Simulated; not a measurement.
This log comes from an electronic-structure code, run on a 12-atom cell of Ca3MgF8 built on the fluorite structure (relaxed group Cmmm). It starts from the PBE minimum.

Starting structure:
```xyz
12
Lattice="3.7805 -5.3961 0.0000 3.7805 5.3961 0.0000 0.0000 0.0000 3.8403" Properties=species:S:1:pos:R:3 pbc="T T T"
Mg    0.0000    0.0000    0.0000
F     3.7805    1.3529    1.9201
F     3.7805    4.1355    1.9201
Ca    1.8903   -2.6981    1.9201
F     5.7800   -1.3032    0.0000
F     5.7800    1.3032    0.0000
Ca    1.8903    2.6981    1.9201
F     1.7811   -1.3032    0.0000
F     1.7811    1.3032    0.0000
Ca    3.7805    0.0000    0.0000
F     3.7805   -4.1355    1.9201
F     3.7805   -1.3529    1.9201
```

The log, with set-up remarks and timings taken out:
```
Pseudopotential: Mg, paw, valence charge 10, recommended cutoff 420 eV (normal)
Pseudopotential: F, paw, valence charge 7, recommended cutoff 420 eV (normal)
Pseudopotential: Ca, paw, valence charge 10, recommended cutoff 420 eV (normal)
Functional definition: PBEsol
Crystal: 12 atoms, lattice volume = 156.685 Å³
Basis set: ecut = 420 eV, 3043 PW (Γ)
Bands: 60, of which v1, the nominal top of the filled ones, is band 48 counted from 1 (47 counted from 0)
Symmetry: 8 space group operations
Space group: Cmmm (ITA 65)
k-points: 28 of 96
preconditioner: auto → Resta (q_TF=auto, 2.514 Å⁻¹)  ε∞=3.4  [insulator: Δε(μ)=6.185 eV  σ=0.020 eV  ℏωp=26.9 eV]
SCF 1 converged in 7 iterations: F = -13719.809711 eV  dr2 = 7.27e-8
relax step 1: F+E_penalty+E_count = -13719.80971111 eV  max|allowed force component| = 4.829e-2 eV/Å  Δτ_max = 0.0000 Å  P = -3.857 GPa  Ω = 156.685 Å³
SCF 2 converged in 7 iterations: F = -13719.911250 eV  dr2 = 1.46e-7
relax step 2: F+E_penalty+E_count = -13719.91125032 eV  max|allowed force component| = 9.314e-2 eV/Å  Δτ_max = 0.0130 Å  P = -0.599 GPa  Ω = 151.097 Å³
SCF 3 converged in 5 iterations: F = -13719.920078 eV  dr2 = 4.65e-7
relax step 3: F+E_penalty+E_count = -13719.92007821 eV  max|allowed force component| = 1.674e-2 eV/Å  Δτ_max = 0.0109 Å  P = +0.031 GPa  Ω = 150.029 Å³
SCF 4 converged in 5 iterations: F = -13719.920022 eV  dr2 = 1.26e-8
relax step 4: F+E_penalty+E_count = -13719.92002231 eV  max|allowed force component| = 5.585e-3 eV/Å  Δτ_max = 0.0023 Å  P = +0.008 GPa  Ω = 150.065 Å³
SCF 5 converged in 5 iterations: F = -13719.919982 eV  dr2 = 5.87e-10
relax step 5: F+E_penalty+E_count = -13719.91998239 eV  max|allowed force component| = 1.953e-4 eV/Å  Δτ_max = 0.0006 Å  P = +0.000 GPa  Ω = 150.076 Å³
SCF 6 converged in 6 iterations: F = -13719.898990 eV  dr2 = 1.13e-10
relax step 6: F+E_penalty+E_count = -13719.89899014 eV  max|allowed force component| = 3.154e-4 eV/Å  Δτ_max = 0.0000 Å  P = -0.316 GPa  Ω = 150.076 Å³  (SCF on a basis re-selected at this cell)
SCF 7 converged in 5 iterations: F = -13719.901527 eV  dr2 = 6.59e-8
relax step 7: F+E_penalty+E_count = -13719.90152660 eV  max|allowed force component| = 3.087e-4 eV/Å  Δτ_max = 0.0004 Å  P = -0.007 GPa  Ω = 149.593 Å³
SCF 8 converged in 7 iterations: F = -13719.899559 eV  dr2 = 2.22e-11
relax step 8: F+E_penalty+E_count = -13719.89955904 eV  max|allowed force component| = 3.379e-4 eV/Å  Δτ_max = 0.0000 Å  P = -0.024 GPa  Ω = 149.593 Å³  (SCF on a basis re-selected at this cell)
Free energy (F): -13719.899559 eV
Fermi energy:    7.058413 eV
--- Forces (eV/Å), atoms counted from 1 ---
  atom   1  Mg      0.00000      0.00000      0.00000
  atom   2  F       0.00000      0.00018      0.00000
  atom   3  F       0.00000    -0.00007      0.00000
  atom   4  Ca      0.00000      0.00000      0.00000
  atom   5  F       0.00034      0.00002      0.00000
  atom   6  F       0.00034    -0.00002      0.00000
  atom   7  Ca      0.00000      0.00000      0.00000
  atom   8  F     -0.00034      0.00002      0.00000
  atom   9  F     -0.00034    -0.00002      0.00000
  atom  10  Ca      0.00000      0.00000      0.00000
  atom  11  F       0.00000      0.00007      0.00000
  atom  12  F       0.00000    -0.00018      0.00000
--- Stress (GPa, compression-positive) ---
       -0.018481       0.000000       0.000000
        0.000000      -0.020335       0.000000
        0.000000       0.000000      -0.032259
  P = ⅓ Tr σ = -0.0237 GPa (-0.237 kbar)
--- Relaxed structure (6 steps of the walk, 6 accepted, 2 SCFs on fresh bases) ---
  F+E_penalty+E_count = -13719.89955904 eV   max|allowed force component| = 3.379e-4 eV/Å
  cell:  # Å, volume = 149.5934 Å³
    - [3.726336, -5.314282, 0.000000]
    - [3.726336, 5.314282, 0.000000]
    - [0.000000, 0.000000, 3.777078]
  atoms:
    - { symbol: Mg, position: [0.000000, 0.000000, 0.000000] }
    - { symbol: F, position: [0.374644, 0.625356, 0.500000] }
    - { symbol: F, position: [0.116756, 0.883244, 0.500000] }
    - { symbol: Ca, position: [0.500000, 0.000000, 0.500000] }
    - { symbol: F, position: [0.884786, 0.643111, 0.000000] }
    - { symbol: F, position: [0.643111, 0.884786, 0.000000] }
    - { symbol: Ca, position: [0.000000, 0.500000, 0.500000] }
    - { symbol: F, position: [0.356889, 0.115214, 0.000000] }
    - { symbol: F, position: [0.115214, 0.356889, 0.000000] }
    - { symbol: Ca, position: [0.500000, 0.500000, 0.000000] }
    - { symbol: F, position: [0.883244, 0.116756, 0.500000] }
    - { symbol: F, position: [0.625356, 0.374644, 0.500000] }
```

Question: Reconstruct the input.

Answer:
```yaml
crystal:
  # lattice and atoms as above
kpoints:
  mp_grid: { grid: [4, 4, 6] }
hamiltonian:
  xc: pbesol
scf:
  occupations: { method: fermi_dirac, width: 0.02 }
relax:
  f_tol: 0.005
  cell: {}
```
The relax steps with a changing cell volume need the relax block with cell. Keys that aren't typed take their defaults; thresholds and the kind of smearing can't be read off these lines.

Wall time 19 s on 1 × NVIDIA H100 80GB HBM3 with 2 threads of AMD EPYC 7R13 Processor (Zen 3), on a shared host, load about 3.7 per core; peak host memory 1.3 GiB.

Simulation only: spin-unpolarised, and no claim that this is the phase found in nature.
